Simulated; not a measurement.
All numbers below come from DFT PBE, scalar-relativistic, plane waves, PAW. Cutoff 420 eV, Γ-centred meshes of about 0.25 Å⁻¹ or finer for metals and 0.3 Å⁻¹ for insulators (2π included), Gaussian smearing. No spin polarisation.

Relaxed structures of ScGa3N2, with energies over the first row. Coordination counts N atoms around Ga and Sc (those within 1.25 times the shortest such distance or 1.15 times the sum of covalent radii, 1.27 where that leaves under three; a plus sign parts nearer from farther groups; the shortest distance is added where it exceeds 1.18 times the sum of covalent radii; a slash parts the counts of unlike sites).

```json
{"#": "1", "form": "Pm", "sites": "Sc 1b; Ga 1b, 1a, 1a; N 1b, 1a", "V (Å³/atom)": "14.6", "coordination": "Sc 3, Ga 1+2/3/1+4 from 2.9 Å", "ΔE (meV/atom)": "0"}
{"#": "2", "form": "P4/mmm", "sites": "Sc 1a; Ga 2g, 1d; N 2h", "V (Å³/atom)": "16.7", "coordination": "Sc 8, Ga 4 from 3.5 Å/2+8 from 4.8 Å", "ΔE (meV/atom)": "165"}
```

A further structure, relaxed alike:

```
Sc Ga N
1.0
     3.18285    0.00000    0.00000
    -1.59142    2.75643    0.00000
     0.00000    0.00000    9.05720
Sc Ga N
1 3 2
Direct
  0.00000 0.00000 0.00000
  0.00000 0.00000 0.50000
  0.66667 0.33333 0.27499
  0.33333 0.66667 0.72501
  0.33333 0.66667 0.14181
  0.66667 0.33333 0.85819
```

Question: Place it among the others.

Answer: It is the lowest, 196 meV/atom below row 1, with space group P-3m1 (No. 164) and 13.2 Å³/atom. Counting N atoms around Ga and Sc, this cell has Sc 6, Ga 3/6 from 3.7 Å and row 1 has Sc 3, Ga 1+2/3/1+4 from 2.9 Å. Sc has 6 N at 2.24 Å, 6 Ga at 3.10 Å and 6 Sc at 3.18 Å; Ga on a site of symmetry -3m has 6 Ga at 2.74 Å and 6 Ga at 3.18 Å; Ga on a site of symmetry 3m is surrounded by 3 N at 2.20 Å, 3 Ga at 2.74 Å, 3 Sc at 3.10 Å and 6 Ga at 3.18 Å; N has 3 Ga at 2.20 Å and 3 Sc at 2.24 Å.

Trial moments fell under 0.15 μB along the way in P-3m1, Pm and P4/mmm; another start might hold them. With atoms moved at random, the further cell came back. Row 1 and row 2 had no clear such test and can be saddle points. Some candidate types were left out of the draw beforehand, so a known form may be missing.

Wall-clock times, where recorded: PBE single point (5 runs, 6 atoms), 21 s to 1.8 min each on one thread; PBE cell relaxation (3 runs, 6 atoms), 97 s to 8.9 min each on one thread; PBE phonon run, 24 min on 3 threads. They ran on Arm Neoverse N1. Launch command of the longest: `dft run input.yaml --threads 3 --pin off --max-ram 7680MiB --backend cpu --events-out ev --progress --plain --runs-dir out`. This isn't a like-for-like benchmark. The hosts were shared, and the program was a development build.
